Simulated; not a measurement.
input.yaml

```yaml
crystal:
  lattice:
    - [0.0, 1.9005188511, 1.9005188511]
    - [1.9005188511, 0.0, 1.9005188511]
    - [1.9005188511, 1.9005188511, 0.0]
  atoms:
    - { symbol: Si, position: [0.0, 0.0, 0.0] }
hamiltonian:
  xc: r2scan0
  pseudopotentials:
    kind: paw
    paw:
      Si: "pseudopotentials/Si.paw"
basis:
  ecutwfc: 500
  fft_grid_basis: typed
kpoints:
  mp_grid: { grid: [7, 7, 7], shift: [0, 0, 0] }
magnetization:
  spin_polarized: false
scf:
  occupations: { method: fermi_dirac, width: 0.1 }
```

Output

```
Engine: dft, aarch64-unknown-linux-gnu
Pseudopotentials: kind: paw
Pseudopotential: Si, paw, valence charge 4, recommended cutoff 500 eV (meta_gga) 
Functional definition: r2SCAN0
  parameter a = 0.25
  parameter k0 = 0.174
  parameter k1 = 0.065
  parameter a1 = 4.9479
  exchange = (1 - a)*r2scan_x(k0 = k0, k1 = k1, a1 = a1) + a*exact_x
  correlation = r2scan_c
Crystal: 1 atoms, lattice volume = 13.729 Å³
Basis set: ecut = 500 eV, 339 PW (Γ), exchange–correlation on 80×80×80 points (64 copies of the dense FFT grid, shifted against one another)
Bands: 6, of which v1, the nominal top of the filled ones, is band 2 counted from 1 (1 counted from 0)
Symmetry: 48 space group operations
Space group: Fm-3m (ITA 225), of the structure as read, at distance tolerance 2.4e-5 Å
k-points: 20 of 343
Non-local potential: Si, projectors of the file, l = 0: 2, l = 1: 2, l = 2: 2
PAW form: soft (Blöchl's): semilocal exchange-correlation on the pseudo side does not see the compensation charge
PAW frozen core: Si, regenerated for the run's functional, and the local potential with it (the file was generated under x = pbe(κ = 0.804, μ = 0.2195149727645171), c = pbe(β = 0.06672455060314922))
PAW one-centre angular grid: Si, 302 points (default); XC on 160 Gauss nodes
Initial density: superposition of atomic densities (neutral atoms: chi_scale 0, normalization atom), corrected by the library's trained network
Initial wavefunctions: pseudopotential atomic-orbital guess
Functional: x = r2scan, c = r2scan; τ floored in thin density (d = 2e-4 eV/Å³), warm-up for x = 0.75 r2scan + 0.25 exact, c = r2scan; τ floored in thin density (d = 2e-4 eV/Å³)
SCF iter   1: F=—  HF=-638.317375 eV  |F-HF|=—  |Δ(HF+E_count)|=         —  Δρ=7.12e-3  dr2=6.44e-3  dr2_τ=4.84e-3  ethr=1.77e-3  ⟨swp⟩=6.1  Hψ=572  notcnv=0
SCF iter   2: F=—  HF=-638.326861 eV  |F-HF|=—  |Δ(HF+E_count)|=   9.49e-3  Δρ=4.02e-3  dr2=2.01e-3  dr2_τ=2.89e-6  ethr=1.61e-4  ⟨swp⟩=2.5  Hψ=248  notcnv=0
iter 3 solved again at ethr=1.67e-6 eV; its pass at ethr=5.02e-5 eV (dr2=6.68e-5 eV) is discarded
SCF iter   3: F=—  HF=-638.326568 eV  |F-HF|=—  |Δ(HF+E_count)|=   2.93e-4  Δρ=7.15e-4  dr2=6.39e-5  dr2_τ=7.60e-7  ethr=1.67e-6  ⟨swp⟩=3.2  Hψ=348  notcnv=0
SCF iter   4: F=—  HF=-638.326574 eV  |F-HF|=—  |Δ(HF+E_count)|=   6.00e-6  Δρ=5.08e-5  dr2=2.09e-7  dr2_τ=1.48e-9  ethr=1.60e-6  ⟨swp⟩=2.0  Hψ=160  notcnv=0
SCF iter   5: F=—  HF=-638.326575 eV  |F-HF|=—  |Δ(HF+E_count)|=   5.52e-7  Δρ=1.63e-5  dr2=2.89e-8  dr2_τ=4.81e-10  ethr=5.24e-9  ⟨swp⟩=4.0  Hψ=233  notcnv=0
SCF iter   6: F=-638.326575 eV  HF=-638.326575 eV  |F-HF|=9.12e-10  |Δ(HF+E_count)|=   3.24e-8  Δρ=1.54e-6  dr2=1.23e-10  dr2_τ=1.85e-12  ethr=7.22e-10  ⟨swp⟩=3.0  Hψ=196  notcnv=0
SCF 1 converged in 6 iterations: F = -638.326575 eV  dr2 = 1.23e-10
Initial density: handed on by an earlier stage of this run
Initial wavefunctions: those handed on with the density
Functional: x = 0.75 r2scan + 0.25 exact, c = r2scan; τ floored in thin density (d = 2e-4 eV/Å³)
Frozen-core exchange: fock
iter 1 solved again at ethr=1.03e-5 eV; its pass at ethr=1.00e-1 eV (dr2=4.12e-4 eV) is discarded
SCF iter   1: F=—  HF=-638.093430 eV  |F-HF|=—  |Δ(HF+E_count)|=         —  Δρ=1.56e-3  dr2=5.32e-4  dr2_τ=1.32e-5  ethr=1.03e-5  ⟨swp⟩=4.3  Hψ=649  notcnv=0
SCF iter   2: F=—  HF=-638.093346 eV  |F-HF|=—  |Δ(HF+E_count)|=   8.40e-5  Δρ=7.14e-4  dr2=2.64e-4  dr2_τ=2.07e-7  ethr=8.44e-6  ⟨swp⟩=2.0  Hψ=159  notcnv=0
SCF iter   3: F=—  HF=-638.093346 eV  |F-HF|=—  |Δ(HF+E_count)|=   7.17e-7  Δρ=5.84e-5  dr2=1.96e-4  dr2_τ=3.32e-9  ethr=1.74e-6  ⟨swp⟩=2.5  Hψ=170  notcnv=0
SCF iter   4: F=—  HF=-638.094237 eV  |F-HF|=—  |Δ(HF+E_count)|=   8.90e-4  Δρ=1.02e-4  dr2=4.71e-6  dr2_τ=4.91e-8  ethr=6.33e-9  ⟨swp⟩=4.2  Hψ=338  notcnv=0  defer=2
SCF iter   5: F=—  HF=-638.094237 eV  |F-HF|=—  |Δ(HF+E_count)|=   1.57e-7  Δρ=1.40e-5  dr2=3.23e-6  dr2_τ=2.85e-10  ethr=6.33e-9  ⟨swp⟩=3.4  Hψ=208  notcnv=0
SCF iter   6: F=-638.094262 eV  HF=-638.094262 eV  |F-HF|=1.97e-11  |Δ(HF+E_count)|=   2.59e-5  Δρ=1.24e-5  dr2=5.72e-8  dr2_τ=5.39e-10  ethr=2.48e-10  ⟨swp⟩=4.3  Hψ=344  notcnv=0  defer=3
SCF 2 converged in 6 iterations: F = -638.094262 eV  dr2 = 5.72e-8
hybrid outer 1: dexx = +1.058e-3 eV, tail = 2.96e-7 eV
Frozen-core exchange: fock
SCF iter   1: F=—  HF=-638.094242 eV  |F-HF|=—  |Δ(HF+E_count)|=         —  Δρ=1.03e-5  dr2=1.05e-6  dr2_τ=1.93e-10  ethr=3.70e-8  ⟨swp⟩=3.6  Hψ=281  notcnv=0
iter 2 solved again at ethr=7.06e-12 eV; its pass at ethr=2.88e-10 eV (dr2=2.82e-10 eV) is discarded
SCF iter   2: F=—  HF=-638.094242 eV  |F-HF|=—  |Δ(HF+E_count)|=   7.92e-9  Δρ=2.80e-6  dr2=1.04e-6  dr2_τ=6.03e-12  ethr=7.06e-12  ⟨swp⟩=2.3  Hψ=372  notcnv=0  defer=1
SCF iter   3: F=-638.094266 eV  HF=-638.094266 eV  |F-HF|=4.27e-10  |Δ(HF+E_count)|=   2.41e-5  Δρ=3.08e-6  dr2=3.87e-9  dr2_τ=2.72e-11  ethr=7.06e-12  ⟨swp⟩=4.7  Hψ=269  notcnv=0  defer=1
SCF 3 converged in 3 iterations: F = -638.094266 eV  dr2 = 3.87e-9
hybrid outer 2: dexx = +6.144e-9 eV, tail = 7.94e-9 eV, Δε = 2.21e-3 eV (about 4.31e-4 eV left of the loop's levels)
hybrid SCF converged: 2 outer / 9 inner (+6 warm-up), last move |dexx| = 6.14e-9 eV, tail = 7.94e-9 eV
Stability not checked: this state was not tested for a lower state beside it, because the functional holds exact exchange (a hybrid, or Hartree-Fock), whose exchange loop this test does not read (fock_operator; see scf.lower_state_search)
Free energy (F): -638.094266 eV
Frozen-core exchange: fock
Harris-Foulkes:  -638.094266 eV  (|F-HF|=4.27e-10)
Internal energy: -638.084608 eV  (E = F + TS)
E sigma→0 (E₀):  -638.089437 eV
Entropy (-TS):   -0.009658 eV (-9.658 meV/atom)
Fermi energy:    11.586198 eV
--- Per-component energies (eV) ---
  E_band       = 16.947264
  E_kinetic    = 42.004722
  E_local      = 5.919835  (includes V_loc(G=0)·N_el)
  E_nonlocal   = 23.872350
  E_hartree    = 0.307508
  E_xc         = -41.227026
  E_vxc        = -39.891661  (∫ρ·V_xc dr)
  E_exx        = -7.065452  (= α·E_x^exact, valence–valence)
  E_paw        = -522.835568  (= ΣΔE_a)
  E_vpaw       = -2.832831  (= ΣTr[D̂ρ^β])
  E_aug_tail   = 0.000005  (compensation charges beyond the density's cutoff)
  E_vtau       = 1.390702  (kinetic-family band-sum trace: ∫τ·v_τ [+ j·A + Jᵃ·Aᵃ] dr)
  E_ewald      = -138.952346
  E_core_change = -0.108635  (= ΣΔE_core)
  E_smearing   = -0.009658  (= −TS)
  E_closure    = -0.000000  (closes the sum)
  Σ components = -638.094266   (vs F -638.094266, Δ=0.00e0)
--- Band table (eV; the first three rows and the last of 20) ---
  k-point 0: bands = ["-6.3453", "25.4317", "25.4317", "25.4317", "25.5162"]
  k-point 1: bands = ["-5.6470", "18.7548", "23.3825", "23.3825", "27.2722"]
  k-point 2: bands = ["-3.5493", "11.1578", "22.3686", "22.3686", "26.7324"]
  k-point 19: bands = ["5.7442", "6.7352", "8.3152", "12.9844", "25.0248"]
  guard bands above this table: 1 of the run's 6 bands, where the rule asks 2: the bands that hold charge and the lowest empty level above them stay in the table. The solve was not asked for them (output.publish_guard_bands: true or output.eigenvalues: true publishes all)
```

Launched by

```sh
dft run input.yaml --threads 4 --pin off --max-ram 8192MiB --backend cpu --events-out ev --progress --plain --runs-dir out
```

On 4 threads of Arm Neoverse V1 (shared host) this took about 2.3 s of wall time and 6.9 s of CPU time, with 0.54 GiB at the peak.
